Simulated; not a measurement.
This log comes from an electronic-structure code, run on BeS built on the NiAs prototype. It starts from the r2SCAN minimum.

Structure:
```cif
data_structure
_symmetry_space_group_name_H-M 'P 1'
_symmetry_Int_Tables_number 1
_cell_length_a 3.3002
_cell_length_b 3.3002
_cell_length_c 5.2552
_cell_angle_alpha 90.000
_cell_angle_beta 90.000
_cell_angle_gamma 120.000
_cell_volume 49.57
loop_
_atom_site_label
_atom_site_type_symbol
_atom_site_fract_x
_atom_site_fract_y
_atom_site_fract_z
_atom_site_occupancy
Be1 Be 0.00000 0.00000 0.00000 1
Be2 Be 0.00000 0.00000 0.50000 1
S1 S 0.33333 0.66667 0.25000 1
S2 S 0.66667 0.33333 0.75000 1
```

Main lines of the log:
```
Functional definition: HSE06
Crystal: 4 atoms, lattice volume = 49.569 Å³
Basis set: ecut = 420 eV, 977 PW (Γ)
Bands: 12, of which v1, the nominal top of the filled ones, is band 8 counted from 1 (7 counted from 0)
Symmetry: 24 space group operations
Space group: P63/mmc (ITA 194)
k-points: 21 of 144
preconditioner: auto → none  [insulator: Δε(μ)=2.275 eV  σ=0.020 eV  ℏωp=21.1 eV]
Exchange kernel: α = 0.2500, screened, ω = 0.2079 Å⁻¹, Wigner–Seitz truncation, v(0) = 1044.9429 eV·Å³, q-mesh 6×6×4
relax step 1: F+E_penalty+E_count = -1993.31425281 eV  P = -1.790 GPa  Ω = 49.569 Å³
relax step 2: F+E_penalty+E_count = -1993.31856564 eV  P = -0.351 GPa  Ω = 48.939 Å³
relax step 3: F+E_penalty+E_count = -1993.31872389 eV  P = +0.031 GPa  Ω = 48.779 Å³
relax step 4: F+E_penalty+E_count = -1993.31875307 eV  P = +0.018 GPa  Ω = 48.784 Å³
relax step 5: F+E_penalty+E_count = -1993.31875386 eV  P = +0.000 GPa  Ω = 48.791 Å³
relax step 6: F+E_penalty+E_count = -1993.31867488 eV  P = -0.000 GPa  Ω = 48.791 Å³  (SCF on a basis re-selected at this cell)
Free energy (F): -1993.318675 eV
Fermi energy:    8.884156 eV
--- Stress (GPa, compression-positive) ---
       -0.000440       0.000000       0.000000
        0.000000      -0.000440       0.000000
        0.000000       0.000000      -0.000517
  P = ⅓ Tr σ = -0.0005 GPa (-0.005 kbar)
--- Relaxed structure (5 steps of the walk, 5 accepted, 1 SCFs on fresh bases) ---
  F+E_penalty+E_count = -1993.31867488 eV
  cell:  # Å, volume = 48.7912 Å³
    - [3.284021, 0.000000, 0.000000]
    - [-1.642010, 2.844045, 0.000000]
    - [0.000000, 0.000000, 5.223954]
  atoms:
    - { symbol: Be, position: [0.000000, 0.000000, 0.000000] }
    - { symbol: Be, position: [0.000000, 0.000000, 0.500000] }
    - { symbol: S, position: [0.333333, 0.666667, 0.250000] }
    - { symbol: S, position: [0.666667, 0.333333, 0.750000] }
```

**Question.** Reconstruct the input.

**Answer.**
```yaml
crystal:
  # lattice and atoms as above
kpoints:
  mp_grid: { grid: [6, 6, 4] }
hamiltonian:
  xc: hse06
scf:
  occupations: { method: fermi_dirac, width: 0.02 }
relax:
  f_tol: 0.005
  cell: {}
```
The relax steps with a changing cell volume need the relax block with cell. Keys that only write grids to files are left aside. This is the file that was run, less any keys that only write grids; thresholds and some counts can't be read off the log exactly.

Run as `dft run input.yaml --threads 2 --pin off --max-ram 2211MiB --backend cpu --events-out ev --progress --plain --runs-dir out`. Wall time 61 s on 2 threads of Arm Neoverse V1 (shared host), load about 0.3 per core; peak host memory 1 GiB.

Computed, not measured; no magnetism was allowed, and whether the structure is a known phase isn't checked.
